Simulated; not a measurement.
The calculation used DFT PBE, scalar-relativistic, plane waves, PAW. All cells share a 420 eV cutoff and Γ-centred k meshes spaced at most about 0.3 Å⁻¹ (about 0.25 or finer for metals, 2π included). No spin polarisation.

Each guess is relaxed in cell and atoms at zero pressure, on a coarse mesh first where it starts far from rest and then on a converged one. The steps can't lower the symmetry of the start, but it can rise. Energies are static (0 K, no zero-point motion).

Two unrelaxed guesses for Hf₃SnSe₈:

A.

```cif
data_structure
_symmetry_space_group_name_H-M 'P-3m1'
_symmetry_Int_Tables_number 164
_cell_length_a 3.8285
_cell_length_b 3.8285
_cell_length_c 24.6608
_cell_angle_alpha 90.000
_cell_angle_beta 90.000
_cell_angle_gamma 120.000
_cell_volume 313.04
loop_
_atom_site_label
_atom_site_type_symbol
_atom_site_symmetry_multiplicity
_atom_site_Wyckoff_symbol
_atom_site_fract_x
_atom_site_fract_y
_atom_site_fract_z
_atom_site_occupancy
Hf1 Hf 2 c 0.00000 0.00000 0.75000 1
Hf2 Hf 1 a 0.00000 0.00000 0.00000 1
Sn1 Sn 1 b 0.00000 0.00000 0.50000 1
Se1 Se 2 d 0.33333 0.66667 0.81250 1
Se2 Se 2 d 0.33333 0.66667 0.06250 1
Se3 Se 2 d 0.33333 0.66667 0.31250 1
Se4 Se 2 d 0.33333 0.66667 0.56250 1
```

B.

```cif
data_structure
_symmetry_space_group_name_H-M 'C2/m'
_symmetry_Int_Tables_number 12
_cell_length_a 12.7934
_cell_length_b 7.5172
_cell_length_c 6.5101
_cell_angle_alpha 90.000
_cell_angle_beta 90.000
_cell_angle_gamma 90.000
_cell_volume 626.08
loop_
_atom_site_label
_atom_site_type_symbol
_atom_site_symmetry_multiplicity
_atom_site_Wyckoff_symbol
_atom_site_fract_x
_atom_site_fract_y
_atom_site_fract_z
_atom_site_occupancy
Hf1 Hf 4 g 0.50000 0.75000 0.00000 1
Hf2 Hf 2 d 0.50000 0.00000 0.50000 1
Sn1 Sn 2 c 0.00000 0.00000 0.50000 1
Se1 Se 4 i 0.87923 0.00000 0.16667 1
Se2 Se 4 i 0.37923 0.00000 0.16667 1
Se3 Se 8 j 0.37923 0.75000 0.66667 1
```

Question: Which guess leads to the lower structure, and by how much?

Answer: A ends lower, by 36 meV/atom. A: P-3m1 at 26.1 Å³/atom → P-3m1 at 29.3 Å³/atom; B: C2/m at 26.1 Å³/atom → C2/m at 29.9 Å³/atom. Counting Se atoms around Hf and Sn (those within 1.25 times the shortest such distance or 1.15 times the sum of covalent radii, 1.27 where that leaves under three), the end of A and the end of B both have Hf 6, Sn 6. End of A. Conventional cell: a = 3.797 Å, c = 28.197 Å. Around Hf on a site of symmetry 3m lie 6 Se at 2.69 Å; Sn is surrounded by 6 Se at 2.72 Å; Se on its first site is surrounded by 3 Hf at 2.69 Å; 4 more sites not described. End of B. Conventional cell: a = 14.298 Å, b = 7.629 Å, c = 6.587 Å, β = 90.0°. Hf on a site of symmetry 2 has 6 Se at 2.69–2.71 Å; around Sn lie 6 Se at 2.74–2.75 Å; Se on a site of symmetry m is surrounded by 2 Hf at 2.71 Å and 1 Sn at 2.74 Å; 3 more sites not described.

Shaken at random and relaxed again, the end of A came back. Shaken at random and relaxed again, the end of B came back. No dispersion correction is applied, so the spacing and binding between layers, chains or molecules are poorly described (P-3m1, C2/m), and this can change margins and order among such cells. These runs have no spin–orbit coupling, which can matter for Hf.
